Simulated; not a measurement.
All numbers below come from DFT PBE, scalar-relativistic, plane waves, PAW. All cells share a 420 eV cutoff and Γ-centred k meshes spaced at most about 0.3 Å⁻¹ (about 0.25 or finer for metals, 2π included). No spin polarisation in the final relaxations.

Temperature and zero-point effects are left out. All come from trial cells, and lower structures may exist.

**Question.** Order these relaxed structures of CsSb by energy, lowest first, with the energy over the lowest of them.
A.

```xyz
2
Lattice="3.5573 0.0000 0.0000 0.0000 3.5573 0.0000 0.0000 0.0000 6.0964" Properties=species:S:1:pos:R:3 pbc="T T T"
Cs    1.7786    1.7786    3.0482
Sb    0.0000    0.0000    0.0000
```

B.

```xyz
4
Lattice="3.6798 0.0000 0.0000 0.0000 6.0415 0.0000 0.0000 0.0000 7.7612" Properties=species:S:1:pos:R:3 pbc="T T T"
Cs    1.8399    3.0207    0.0000
Cs    1.8399    3.0207    3.8806
Sb    0.0000    0.0000    6.3072
Sb    0.0000    0.0000    1.4539
```

**Answer.** B (0 meV/atom), A (96 meV/atom). Forms: B Pmmm; A CuAu (L1_0) type, P4/mmm. Counting Sb atoms around Cs (those within 1.25 times the shortest such distance or 1.15 times the sum of covalent radii): B has Cs 8; A has Cs 8. B holds Sb–Sb pairs (shortest 2.91 Å); in A the shortest Sb–Sb distance is 3.56 Å.

These runs have no spin–orbit coupling, which can matter for Sb. Cells relaxed within their symmetry can be saddle points. The Pmmm cell of CsSb came from shaking the P4/mmm one. The part of the Crystallography Open Database at hand lists CsSb in space groups No. 14, 19; no cell shown has one of them. Some structure types and database cells were kept out of the candidates from the start, so a known form may be missing.

Run times: of two of the runs behind this (PBE cell relaxation; inputs of 2 to 4 atoms), the shorter needed 42 s of wall time and the longer 2.4 min, on one thread of AMD EPYC 9R14 (Zen 4). Launch command: `dft run input.yaml --threads 1 --pin off --max-ram 2048MiB --backend cpu --events-out ev --progress --plain --runs-dir out`. The hosts were shared, so the times are rough. The program was a development build.
